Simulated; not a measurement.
Computed with DFT PBE, scalar-relativistic, plane waves, PAW. All cells share a 420 eV cutoff and Γ-centred k meshes spaced at most about 0.3 Å⁻¹ (about 0.25 or finer for metals, 2π included). No spin polarisation.

Temperature and zero-point effects are left out.

Question: Order these relaxed structures of Ba₂Tl₃C by energy, lowest first, with the energy over the lowest of them.
1.

```xyz
6
Lattice="-2.0241 2.3071 10.3511 2.0241 -2.3071 10.3511 2.0241 2.3071 -10.3511" Properties=species:S:1:pos:R:3 pbc="T T T"
Ba    0.0000    2.3071    2.0350
Ba    2.0241    0.0000    8.3161
Tl    2.0241    0.0000    4.3881
Tl    0.0000    2.3071    5.9630
Tl    2.0241    0.0000    0.0000
C     0.0000    0.0000   10.3511
```

2.

```xyz
6
Lattice="3.2289 -3.2974 0.0000 3.2289 3.2974 0.0000 -2.5218 0.0000 9.3101" Properties=species:S:1:pos:R:3 pbc="T T T"
Ba   -0.0748    0.0000    2.0869
Ba    4.0107    0.0000    7.2232
Tl    3.2289    0.0000    0.0000
Tl    0.7885    0.0000    5.6337
Tl    3.1474    0.0000    3.6763
C    -1.2609    0.0000    4.6550
```

3.

```xyz
6
Lattice="4.8313 0.0000 0.0000 0.0000 5.0399 0.0000 0.0000 0.0000 8.0527" Properties=species:S:1:pos:R:3 pbc="T T T"
Ba    2.4156    0.0000    7.5320
Ba    0.0000    0.0000    3.9782
Tl    0.0000    2.5199    1.3533
Tl    0.0000    2.5199    6.3982
Tl    2.4156    2.5199    3.2931
C     2.4156    2.5199    5.6298
```

4.

```xyz
6
Lattice="4.1511 0.0000 0.0000 -2.0755 3.5949 0.0000 0.0000 0.0000 12.8543" Properties=species:S:1:pos:R:3 pbc="T T T"
Ba    0.0000    2.3966    8.7455
Ba    0.0000    2.3966    3.6885
Tl    2.0755    1.1983    6.2057
Tl    2.0755    1.1983    0.9999
Tl    0.0000    0.0000   11.6874
C     0.0000    0.0000    7.2357
```

Answer: 1 (0 meV/atom), 4 (72 meV/atom), 2 (116 meV/atom), 3 (136 meV/atom). Forms: cell 1 Immm; cell 4 P3m1; cell 2 C2/m; cell 3 Pmm2. Counting Ba or Tl atoms around C (for each partner element, those within 1.25 times its shortest distance or 1.15 times the sum of covalent radii, where it is the nearest in units of that sum or under 1.3; a plus sign parts groups by distance over the sum of covalent radii): cell 1 has C 6; cell 4 has C 3+3; cell 2 has C 4; cell 3 has C 5+4. All come from invented guesses. Even the lowest of the cells shown lies +0.17 eV/atom against the elements.

The k mesh leaves some 4 meV/atom of noise in the energy of each metallic cell. Spin–orbit coupling, which can matter for Tl, is left out. Cells relaxed within their symmetry can be saddle points. Some types were kept out of the candidates beforehand, so the set may lack a known form.
